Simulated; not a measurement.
Ordered cells of Ga(P,As) on the zincblende lattice and the end members GaP and GaAs in the same lattice type (20.24 and 22.74 Å³ an atom), all relaxed with r2SCAN in a PAW code; x is the share of As. All cells are spin-unpolarised, without nuclear motion, and some may be hypothetical.

- Ga4AsP3 (R3m, 8 atoms): space group R3m (No. 160), trigonal; conventional cell a = 3.892 Å, c = 38.145 Å, 20.85 Å³ an atom. Around P lie 4 Ga at 2.36–2.38 Å; around P lie 4 Ga at 2.36–2.37 Å; around As lie 4 Ga at 2.41–2.45 Å; around Ga lie 4 P at 2.36–2.38 Å; around Ga lie 3 P at 2.37 Å and 1 As at 2.45 Å; around Ga lie 1 P at 2.36 Å and 3 As at 2.41 Å.
- Ga4AsP3 (Pmm2, 8 atoms): space group Pmm2 (No. 25), orthorhombic; a = 3.894 Å, b = 7.785 Å, c = 5.500 Å in the conventional setting, 20.84 Å³ an atom. P is surrounded by 4 Ga at 2.37 Å; Ga is surrounded by 3 P at 2.36–2.37 Å and 1 As at 2.44 Å; P is surrounded by 4 Ga at 2.36–2.37 Å; Ga is surrounded by 4 P at 2.37 Å; As is surrounded by 4 Ga at 2.42–2.44 Å; Ga is surrounded by 2 P at 2.37 Å and 2 As at 2.42 Å.
- Ga2AsP (P-4m2, 4 atoms): space group P-4m2 (No. 115), tetragonal; conventional cell a = 3.931 Å, c = 5.553 Å, 21.46 Å³ an atom. Around P lie 4 Ga at 2.38 Å; around Ga lie 2 P at 2.38 Å and 2 As at 2.43 Å; around As lie 4 Ga at 2.43 Å.
- Ga3As2P (P3m1, 6 atoms): it is trigonal, P3m1 (No. 156); a = 3.957 Å, c = 9.682 Å in the conventional setting, 21.88 Å³ an atom. P is surrounded by 4 Ga at 2.36–2.40 Å; As is surrounded by 4 Ga at 2.43–2.45 Å; Ga is surrounded by 3 P at 2.40 Å and 1 As at 2.45 Å; Ga is surrounded by 4 As at 2.43–2.45 Å; Ga is surrounded by 1 P at 2.36 Å and 3 As at 2.43 Å.
- Ga4As3P (Amm2, 8 atoms): space group Amm2 (No. 38), orthorhombic; a = 3.970 Å, b = 7.938 Å, c = 11.216 Å in the conventional setting, 22.09 Å³ an atom. P has 4 Ga at 2.38–2.40 Å; As has 4 Ga at 2.43–2.46 Å; As has 4 Ga at 2.43–2.45 Å; Ga has 2 P at 2.40 Å and 2 As at 2.46 Å; Ga has 1 P at 2.38 Å and 3 As at 2.44–2.45 Å; Ga has 4 As at 2.43 Å.
- Ga4As3P (P-43m, 8 atoms): it is cubic, P-43m (No. 215); conventional cell a = 5.612 Å, 22.09 Å³ an atom. P is surrounded by 4 Ga at 2.39 Å; Ga is surrounded by 1 P at 2.39 Å and 3 As at 2.44 Å; As is surrounded by 4 Ga at 2.44 Å.

**Question.** How far does each cell lie from the end members in energy and in volume?

**Answer.**
```
                    cell      x  energy above the end members (meV/atom)  volume against the straight line (%)
  Ga4AsP3 (R3m, 8 atoms)  0.250                                       +7                                  -0.1
 Ga4AsP3 (Pmm2, 8 atoms)  0.250                                       +5                                  -0.1
 Ga2AsP (P-4m2, 4 atoms)  0.500                                      +10                                  -0.2
 Ga3As2P (P3m1, 6 atoms)  0.667                                       +7                                  -0.1
 Ga4As3P (Amm2, 8 atoms)  0.750                                       +8                                  -0.1
Ga4As3P (P-43m, 8 atoms)  0.750                                       +6                                  -0.1
```
The energies are static r2SCAN values for these orderings, counted from the weighted end members.

Timing: 34 timed runs behind this (inputs of 2 to 8 atoms) took 1.1 s to 2.1 min of wall time each (median 25 s), on 2 to 4 threads of various Arm Neoverse and Intel Xeon processors. For example: r2SCAN single point (8 runs), 1.5 to 38 s each; r2SCAN relaxation (8 runs), 4.4 s to 2 min each. Launch command of the longest: `dft run input.yaml --threads 4 --pin off --max-ram 6451MiB --backend cpu --events-out ev --progress --plain --runs-dir out`. This isn't a like-for-like benchmark. The hosts were shared, and the program was a development build.
